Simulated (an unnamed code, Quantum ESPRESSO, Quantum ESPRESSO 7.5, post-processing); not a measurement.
# H-SiC-F chair, 1 layer in a field-effect set-up

How rigid are the bands of H-SiC-F chair, 1 layer under field-effect doping?

Method: plane-wave DFT, PBE, GBRV ultrasoft pseudopotentials (geometry by the unnamed code with PAW datasets; geometry under PBE), in Quantum ESPRESSO 7.5.

Report form: the programs' logs are mostly left out.

### Step 1. Set-up

The cell holds 4 atoms: 1 F, 1 C, 1 Si and 1 H. Cell: a = 3.086 Å, b = 3.086 Å, c = 25.373 Å, α = 90.0°, β = 90.0°, γ = 120.0°. Vacuum lies along c.

This sheet is a model structure: its symmetry is held, and its stability is not tested here.

### Step 2. Relaxation with the unnamed code

A relaxation in the unnamed code fixes the structure of this slab for the runs on it.

input.yaml reads:

```yaml
crystal:
  lattice:
    - [3.0855, 0.0, 0.0]
    - [-1.54275, 2.6721213834, 0.0]
    - [0.0, 0.0, 25.3733333333]
  atoms:
    - { symbol: F, position: [0.6666666667, 0.3333333333, 0.4335260116] }
    - { symbol: C, position: [0.6666666667, 0.3333333333, 0.4859432475] }
    - { symbol: Si, position: [0.3333333333, 0.6666666667, 0.5105097215] }
    - { symbol: H, position: [0.3333333333, 0.6666666667, 0.5664739884] }
kpoints:
  mp_grid: { grid: [12, 12, 1] }
hamiltonian:
  xc: pbe
scf:
  occupations: { method: fermi_dirac, width: 0.05 }
  convergence: { dr2_threshold: 1.0e-08 }
efield:
  axis: 3
  dipole_correction: true
  ramp_position: 0.97
  ramp_width: 0.04
relax:
  f_tol: 0.01
  cell: { fix: [c, alpha, beta] }
output:
  write_potential: true
  write_density: true
  volumetric_format: npy
```

The run is started by

```bash
dft run input.yaml --threads 2 --pin off --max-ram 4096MiB --backend cpu --events-out ev --progress --plain --runs-dir out
```

Elapsed: 23 s, on 2 threads of Arm Neoverse V2, shared host; peak memory 0.42 GiB.

Step by step:

```
step  energy less that of the first step (eV)  largest force component (eV/Å)  pressure (GPa)  volume (Å³)
   1                                   0.0000                          3.6850            2.91       209.20
   2                                  -0.1946                          1.4965            1.12       213.32
   3                                  -0.2417                          0.4435            0.12       219.06
   4                                  -0.2449                          0.1077           -0.04       218.82
   5                                  -0.2452                          0.0215           -0.02       218.70
   6                                  -0.2454                          0.0015            0.00       218.53
  7*                                  -0.2542                          0.0011            0.06       218.53
   8                                  -0.2540                          0.0012            0.01       219.21
  9*                                  -0.2545                          0.0011            0.01       219.21
```

Relaxation steps marked * repeat the geometry before them on a plane-wave basis chosen anew for their cell, so energy and pressure can jump there.

```
cell as run  before  after  change
      a (Å)   3.086  3.158  +2.4 %
      b (Å)   3.086  3.158  +2.4 %
```

The atoms that moved most (Å, along periodic axes as changes of fractional coordinates times the final cell, across vacuum about the mean position):

| atom | dx | dy | dz | length |
| --- | --- | --- | --- | --- |
| F1 | 0.000 | 0.000 | -0.075 | 0.075 |
| H4 | 0.000 | 0.000 | 0.066 | 0.066 |
| C2 | 0.000 | 0.000 | 0.023 | 0.023 |
| Si3 | 0.000 | 0.000 | -0.013 | 0.013 |

The relaxed structure:

```xyz
4
Lattice="3.1585 0.0000 0.0000 -1.5792 2.7353 0.0000 0.0000 0.0000 25.3733" Properties=species:S:1:pos:R:3
F     1.5792    0.9118   10.9249
C     1.5792    0.9118   12.3527
Si    0.0000    1.8236   12.9400
H     0.0000    1.8236   14.4391
```

This step gave:

| Quantity | Value |
| --- | --- |
| free energy | -1709.7398 eV |
| Fermi energy | -2.968 eV |
| gap by band count | 2.692 eV |
| symmetry operations | 6 |
| dipole along the normal | 0.1128 e·Å |
| vacuum level at the upper face over a Fermi level inside the gap | 3.836 eV |
| vacuum level at the lower face over a Fermi level inside the gap | 6.200 eV |

### Step 3. SCF with pw.x: neutral sheet, no gate

The neutral sheet is the reference for densities and bands.

Level of this step: plane-wave DFT, PBE, GBRV ultrasoft pseudopotentials (Quantum ESPRESSO 7.5).

g0.in reads:

```
&control
  prefix = 'g0'
  outdir = './out'
  pseudo_dir = './pseudo'
  calculation = 'scf'
  tprnfor = .true.
  tefield = .true.
  dipfield = .true.
/
&system
  ibrav = 0
  nat = 4
  ntyp = 4
  ecutwfc = 40
  ecutrho = 200
  occupations = 'smearing'
  smearing = 'fd'
  degauss = 0.004
  edir = 3
  emaxpos = 0.216586
  eopreg = 0.01
  eamp = 0.0
  nbnd = 14
/
&electrons
  conv_thr = 1e-07
  mixing_beta = 0.4
  electron_maxstep = 120
  mixing_mode = 'local-TF'
/
ATOMIC_SPECIES
  F   18.9984  f_pbe_v1.4.uspp.F.UPF
  C   12.0110  c_pbe_v1.2.uspp.F.UPF
  Si  28.0850  si_pbe_v1.uspp.F.UPF
  H   1.0080  h_pbe_v1.4.uspp.F.UPF
CELL_PARAMETERS angstrom
  3.15849095513818 0.00000000000000 0.00000000000000
  -1.57924547756909 2.73533340477304 0.00000000000000
  0.00000000000000 0.00000000000000 25.37333333330000
ATOMIC_POSITIONS crystal
  F   0.666666666667 0.333333333333 0.430566675287
  C   0.666666666667 0.333333333333 0.486838501504
  Si  0.333333333333 0.666666666667 0.509982429031
  H   0.333333333333 0.666666666667 0.569065363178
K_POINTS automatic
  12 12 1 0 0 0
```

The run is started by

```bash
OMP_NUM_THREADS=1 mpirun -n 2 pw.x -nk 2 -in g0.in > g0.out
```

Read from the output:

- free energy: -963.5858 eV
- Fermi energy: -2.446 eV
- dipole along the normal: 0.1161 e·Å
- valence top, on the run's zero: -3.817 eV
- conduction bottom, on the run's zero: -1.126 eV
- gap by band count: 2.691 eV

The run needed 17 iterations to bring the estimated error under 1e-07 Ry.

### Step 4. Valence density

plot_num = 0 writes the valence density.

g0.rho.in reads:

```
&inputpp
  prefix = 'g0'
  outdir = './out'
  filplot = 'g0.rho.dat'
  plot_num = 0
/
```

The run is started by

```bash
OMP_NUM_THREADS=1 mpirun -n 2 pp.x -in g0.rho.in > g0.rho.out
```

Numbers from this step:

* electrons by integration: 16.00 e

Mean over planes. The valence density, planar mean by z:

| z (Å) | valence density, planar mean (e/Å³) |
| --- | --- |
| 8 | 7.7e-6 |
| 9 | 5.3e-4 |
| 10 | 0.0415 |
| 11 | 1.01 |
| 12 | 0.375 |
| 13 | 0.397 |
| 14 | 0.172 |
| 15 | 0.0423 |
| 16 | 0.00178 |
| 17 | 7.1e-5 |

Valence density in the ca plane at fractional y = 0.333, with atoms of F and C within 0.2 Å of it. It is the smooth field of the valence electrons, not physical close to the nuclei.

Values in units of 1e0 e/Å³, 5 rows by 16 columns, each cell a mean:
```
0.0 0.0 0.0 0.0 0.0 0.2 1.8 0.8 0.7 0.1 0.0 0.0 0.0 0.0 0.0 0.0
0.0 0.0 0.0 0.0 0.0 0.7 8.2 1.5 0.9 0.1 0.0 0.0 0.0 0.0 0.0 0.0
0.0 0.0 0.0 0.0 0.0 0.2 1.8 0.8 0.7 0.1 0.0 0.0 0.0 0.0 0.0 0.0
0.0 0.0 0.0 0.0 0.0 0.0 0.1 0.2 0.3 0.1 0.0 0.0 0.0 0.0 0.0 0.0
0.0 0.0 0.0 0.0 0.0 0.0 0.1 0.2 0.3 0.1 0.0 0.0 0.0 0.0 0.0 0.0
```
Columns run along c (16.0 Å, from fractional 0.18 to 0.81 of the cell), rows up along a (3.2 Å). Atoms in or near the plane, at fractional coordinates: F at (0.43, 0.67), C at (0.49, 0.67).

### Step 5. Potential by pp.x

The neutral sheet's potential is written as the reference.

g0.pot.in reads:

```
&inputpp
  prefix = 'g0'
  outdir = './out'
  filplot = 'g0.pot.dat'
  plot_num = 11
/
```

The run is started by

```bash
OMP_NUM_THREADS=1 mpirun -n 2 pp.x -in g0.pot.in > g0.pot.out
```

### Step 6. Band structure: neutral sheet, no gate

A bands run reads the converged density and follows the path given under K_POINTS.

g0.bands.in, as its differences from the input of step 3:

```diff
@@ -1,7 +1,6 @@
 &control
-  prefix = 'g0'
+  prefix = 'g0.bands'
   outdir = './out'
   pseudo_dir = './pseudo'
-  calculation = 'scf'
-  tprnfor = .true.
+  calculation = 'bands'
   tefield = .true.
@@ -44,3 +43,7 @@
   H   0.333333333333 0.666666666667 0.569065363178
-K_POINTS automatic
-  12 12 1 0 0 0
+K_POINTS crystal_b
+4
+  0.0000000000 0.0000000000 0.0000000000 14
+  0.5000000000 0.0000000000 0.0000000000 14
+  0.3333333333 0.3333333333 0.0000000000 14
+  0.0000000000 0.0000000000 0.0000000000 1
```

The run is started by

```bash
cp -r out/g0.save out/g0.bands.save
cp out/g0.xml out/g0.bands.xml
OMP_NUM_THREADS=1 mpirun -n 2 pw.x -nk 2 -in g0.bands.in > g0.bands.out
```

Read from the output:

```
valence top, on the run's zero       : -3.811 eV
conduction bottom, on the run's zero : -1.121 eV
gap by band count                    : 2.690 eV
```

Band numbers count within the set of bands kept for display. The electronic bands at the labelled points (eV, zero at the highest filled level of the SCF mesh; v1 is the highest filled band, c1 the lowest empty one):

| point | v4 | v3 | v2 | v1 | c1 | c2 | c3 | c4 |
| --- | --- | --- | --- | --- | --- | --- | --- | --- |
| Γ | -4.26 | -4.15 | 0.01 | 0.01 | 2.70 | 4.50 | 4.94 | 5.40 |
| halfway | -4.54 | -4.04 | -1.97 | -0.68 | 3.67 | 5.09 | 5.96 | 6.20 |
| M | -4.81 | -4.59 | -2.31 | -1.15 | 3.41 | 4.20 | 7.24 | 8.80 |
| halfway | -5.38 | -4.53 | -2.46 | -1.77 | 4.12 | 5.31 | 7.59 | 7.69 |
| K | -5.85 | -4.50 | -2.82 | -1.87 | 4.99 | 5.03 | 7.81 | 8.84 |
| halfway | -4.86 | -4.06 | -2.02 | -1.31 | 4.17 | 5.45 | 6.46 | 6.64 |
| Γ | -4.26 | -4.15 | 0.01 | 0.01 | 2.70 | 4.50 | 4.94 | 5.40 |

Along this path the valence top lies at Γ and the conduction bottom at Γ.

### Step 7. Self-consistent run: charge 0.0165 e against a gate

gate = .true. adds a charged plate at zgate that balances tot_charge; a barrier (block_1 to block_2, block_height) keeps the electrons off it, and dipfield leaves the far side free of field. Negative tot_charge adds electrons. The total energies that the log prints beside a gate are not used here.

g1.in, as its differences from the input of step 3:

```diff
@@ -1,3 +1,3 @@
 &control
-  prefix = 'g0'
+  prefix = 'g1'
   outdir = './out'
@@ -8,2 +8,3 @@
   dipfield = .true.
+  gate = .true.
 /
@@ -22,2 +23,8 @@
   eamp = 0.0
+  zgate = 0.228586
+  block = .true.
+  block_1 = 0.149764
+  block_2 = 0.307409
+  block_height = 2.0
+  tot_charge = 0.0165
   nbnd = 14
@@ -29,2 +36,3 @@
   mixing_mode = 'local-TF'
+  startingpot = 'file'
 /
```

The run is started by

```bash
cp -r out/g0.save out/g1.save
OMP_NUM_THREADS=1 mpirun -n 2 pw.x -nk 2 -in g1.in > g1.out
```

This step gave:

| Item | Value |
| --- | --- |
| Fermi energy | -3.971 eV |

The run needed 11 iterations to bring the estimated error under 1e-07 Ry.

### Step 8. Valence density

g1.rho.in reads:

```
&inputpp
  prefix = 'g1'
  outdir = './out'
  filplot = 'g1.rho.dat'
  plot_num = 0
/
```

The run is started by

```bash
OMP_NUM_THREADS=1 mpirun -n 2 pp.x -in g1.rho.in > g1.rho.out
```

Read from the output:

* electrons by integration: 15.98 e

The density integrates to 15.984 electrons, as the 15.98 of the input ask.

### Step 9. Potential by pp.x

The potential should show the barrier, the kink at the plate, the step of the dipole correction and a flat far side.

g1.pot.in reads:

```
&inputpp
  prefix = 'g1'
  outdir = './out'
  filplot = 'g1.pot.dat'
  plot_num = 11
/
```

The run is started by

```bash
OMP_NUM_THREADS=1 mpirun -n 2 pp.x -in g1.pot.in > g1.pot.out
```

Electrostatic potential energy of an electron, with the sawtooth; zero at the Fermi level. Table of potential energy, planar mean by z:

z (Å), potential energy, planar mean (eV) and a bar from the least value:
```
        0        5.2 ###########
        1        5.2 ###########
        2        5.2 ###########
        3        5.2 ###########
        4       26.3 ########################
        5       32.4 ############################
        6       36.5 ##############################
        7       36.1 ##############################
        8        8.6 #############
        9        8.2 #############
       10        7.5 ############
       11       -1.9 #######
       12       -5.2 #####
       13      -12.6 
       14        1.7 #########
       15        4.4 ##########
       16        5.2 ###########
       17        5.2 ###########
       18        5.2 ###########
       19        5.2 ###########
       20        5.2 ###########
       21        5.2 ###########
       22        5.2 ###########
       23        5.2 ###########
       24        5.2 ###########
       25        5.2 ###########
```

### Step 10. Induced charge

The planar mean oscillates, so the rows of the table below give means over windows of 1 Å about each position, cut where the curve ends. Its maxima inside the range that stand out by 2 % of the span (Å: e/Å³): 10.9: -4.9e-4, 11.6: 1.7e-4, 13.4: 1.6e-4. Its minima: 10.5: -0.00135, 11.0: -6.2e-4, 12.3: -0.00140.

Planar mean against z; means over each step:

```csv
z (Å),planar mean (e/Å³)
6,-7.6e-9
7,-2.6e-7
8,-3.4e-6
9,-6.1e-5
10,-7.5e-4
11,-6.0e-4
12,-4.6e-4
13,-1.4e-4
14,8.1e-5
15,2.4e-5
16,3.0e-6
17,2.1e-7
18,1.0e-8
```

The running integral, electrons below z by z:

```
z (Å)  running integral, electrons below z (e/Å²)
    7                                     -5.6e-8
    8                                     -1.2e-6
    9                                     -1.7e-5
   10                                     -3.1e-4
   11                                    -0.00127
   12                                    -0.00140
   13                                    -0.00208
   14                                    -0.00196
   15                                    -0.00192
   16                                    -0.00191
   17                                    -0.00191
   18                                    -0.00191
   19                                    -0.00191
   20                                    -0.00191
   21                                    -0.00191
   22                                    -0.00191
   23                                    -0.00191
   24                                    -0.00191
   25                                    -0.00191
```

### Step 11. SCF with pw.x: charge 0.0495 e against a gate

g2.in, as its differences from the input of step 7:

```diff
@@ -1,3 +1,3 @@
 &control
-  prefix = 'g1'
+  prefix = 'g2'
   outdir = './out'
@@ -28,3 +28,3 @@
   block_height = 2.0
-  tot_charge = 0.0165
+  tot_charge = 0.0495
   nbnd = 14
```

The run is started by

```bash
cp -r out/g1.save out/g2.save
OMP_NUM_THREADS=1 mpirun -n 2 pw.x -nk 2 -in g2.in > g2.out
```

This step gave:

```
Fermi energy : -4.432 eV
```

### Step 12. Density by pp.x

g2.rho.in reads:

```
&inputpp
  prefix = 'g2'
  outdir = './out'
  filplot = 'g2.rho.dat'
  plot_num = 0
/
```

The run is started by

```bash
OMP_NUM_THREADS=1 mpirun -n 2 pp.x -in g2.rho.in > g2.rho.out
```

This step gave:

```
electrons by integration : 15.95 e
```

### Step 13. Potential by pp.x

plot_num = 11 writes the bare and Hartree potential. It leaves out exchange and correlation, which fade slowly, so it flattens close to the surface.

g2.pot.in reads:

```
&inputpp
  prefix = 'g2'
  outdir = './out'
  filplot = 'g2.pot.dat'
  plot_num = 11
/
```

The run is started by

```bash
OMP_NUM_THREADS=1 mpirun -n 2 pp.x -in g2.pot.in > g2.pot.out
```

### Step 14. Band structure: charge 0.0495 e against a gate

g2.bands.in, as its differences from the input of step 6:

```diff
@@ -1,3 +1,3 @@
 &control
-  prefix = 'g0.bands'
+  prefix = 'g2.bands'
   outdir = './out'
@@ -7,2 +7,3 @@
   dipfield = .true.
+  gate = .true.
 /
@@ -21,2 +22,8 @@
   eamp = 0.0
+  zgate = 0.228586
+  block = .true.
+  block_1 = 0.149764
+  block_2 = 0.307409
+  block_height = 2.0
+  tot_charge = 0.0495
   nbnd = 14
```

The run is started by

```bash
cp -r out/g2.save out/g2.bands.save
cp out/g2.xml out/g2.bands.xml
OMP_NUM_THREADS=1 mpirun -n 2 pw.x -nk 2 -in g2.bands.in > g2.bands.out
```

This step gave:

- valence top, on the run's zero: -4.358 eV
- conduction bottom, on the run's zero: -1.610 eV
- gap by band count: 2.748 eV

Band numbers count within the set of bands kept for display. The electronic bands at the labelled points (eV, zero at the Fermi level; # counts the bands kept):

```csv
point,#3,#4,#5,#6,#7,#8,#9,#10
Γ,-4.04,-4.04,0.07,0.07,2.82,4.54,5.07,5.72
halfway,-4.34,-3.94,-1.81,-0.59,3.76,5.14,6.03,6.33
M,-4.63,-4.42,-2.16,-1.04,3.44,4.28,7.29,8.89
halfway,-5.23,-4.36,-2.30,-1.63,4.18,5.37,7.64,7.75
K,-5.66,-4.33,-2.62,-1.73,5.06,5.08,7.88,8.90
halfway,-4.69,-3.95,-1.87,-1.20,4.27,5.50,6.52,6.77
Γ,-4.04,-4.04,0.07,0.07,2.82,4.54,5.07,5.72
```

An edge by band count lies at the Fermi level or within reach of the smearing, so that band is partly filled.

Along this path the valence top lies at Γ and the conduction bottom at Γ.

### Step 15. Induced charge

The planar mean oscillates, so the rows of the table below give means over windows of 1 Å about each position, cut where the curve ends. Its maxima inside the range that stand out by 2 % of the span (Å: e/Å³): 10.9: -0.00163, 11.6: 5.2e-4, 13.4: 4.5e-4. Its minima: 10.5: -0.00406, 11.0: -0.00195, 12.3: -0.00403.

Planar mean against z; means over each step:

```
z (Å)  planar mean (e/Å³)
    7             -2.7e-7
    8             -6.7e-6
    9             -1.7e-4
   10            -0.00222
   11            -0.00187
   12            -0.00130
   13             -4.4e-4
   14              2.2e-4
   15              5.3e-5
   16              7.7e-6
   17              6.9e-7
   18              4.9e-8
```

Table of running integral, electrons below z by z:

```csv
z (Å),"running integral, electrons below z (e/Å²)"
7,-5.8e-8
8,-1.7e-6
9,-4.3e-5
10,-8.8e-4
11,-0.00382
12,-0.00419
13,-0.00618
14,-0.00585
15,-0.00575
16,-0.00573
17,-0.00573
18,-0.00573
19,-0.00573
20,-0.00573
21,-0.00573
22,-0.00573
23,-0.00573
24,-0.00573
25,-0.00573
```

### Step 16. SCF with pw.x: charge 0.0989 e against a gate

g3.in, as its differences from the input of step 11:

```diff
@@ -1,3 +1,3 @@
 &control
-  prefix = 'g2'
+  prefix = 'g3'
   outdir = './out'
@@ -28,3 +28,3 @@
   block_height = 2.0
-  tot_charge = 0.0495
+  tot_charge = 0.0989
   nbnd = 14
```

The run is started by

```bash
cp -r out/g2.save out/g3.save
OMP_NUM_THREADS=1 mpirun -n 2 pw.x -nk 2 -in g3.in > g3.out
```

This step gave:

| Property | Result |
| --- | --- |
| Fermi energy | -5.074 eV |

### Step 17. Density by pp.x

g3.rho.in reads:

```
&inputpp
  prefix = 'g3'
  outdir = './out'
  filplot = 'g3.rho.dat'
  plot_num = 0
/
```

The run is started by

```bash
OMP_NUM_THREADS=1 mpirun -n 2 pp.x -in g3.rho.in > g3.rho.out
```

Numbers from this step:

```
electrons by integration : 15.90 e
```

### Step 18. Electrostatic potential

g3.pot.in reads:

```
&inputpp
  prefix = 'g3'
  outdir = './out'
  filplot = 'g3.pot.dat'
  plot_num = 11
/
```

The run is started by

```bash
OMP_NUM_THREADS=1 mpirun -n 2 pp.x -in g3.pot.in > g3.pot.out
```

Each curve counts from the Fermi level of its own run.

The runs together. Potential energy against z:

```csv
z (Å),1.9×10¹³ holes per cm² (eV),5.7×10¹³ holes per cm² (eV),1.14×10¹⁴ holes per cm² (eV)
0,5.18,5.27,5.35
1,5.18,5.27,5.35
2,5.18,5.27,5.35
3,5.18,5.27,5.35
4,26.3,26.4,26.5
5,32.4,32.5,32.6
6,36.5,39.9,45.0
7,36.1,38.9,42.9
8,8.58,10.6,13.6
9,8.23,9.59,11.6
10,7.53,8.22,9.20
11,-1.95,-1.66,-1.31
12,-5.17,-5.08,-5.00
13,-12.6,-12.6,-12.6
14,1.70,1.78,1.84
15,4.41,4.49,4.57
16,5.15,5.24,5.32
17,5.18,5.27,5.35
18,5.18,5.27,5.35
19,5.18,5.27,5.35
20,5.18,5.27,5.35
21,5.18,5.27,5.35
22,5.18,5.27,5.35
23,5.18,5.27,5.35
24,5.18,5.27,5.35
25,5.18,5.27,5.35
```

[end of part 1 of 2]

[Logs are printed without paths, hosts, clocks, repeated set-up lines and the standing remarks that a program may print on its own settings, such as how far it seeks lower states.]

[Hosts, paths, dates, database ids (printed as entryN), source tags and the programs' standing remarks are cut or masked in the printed files.]

[Maps of the electrostatic potential energy from the unnamed code leave out the sawtooth potential of an applied field or a dipole correction, so their vacuum need not be flat; planar profiles and work functions include it.]
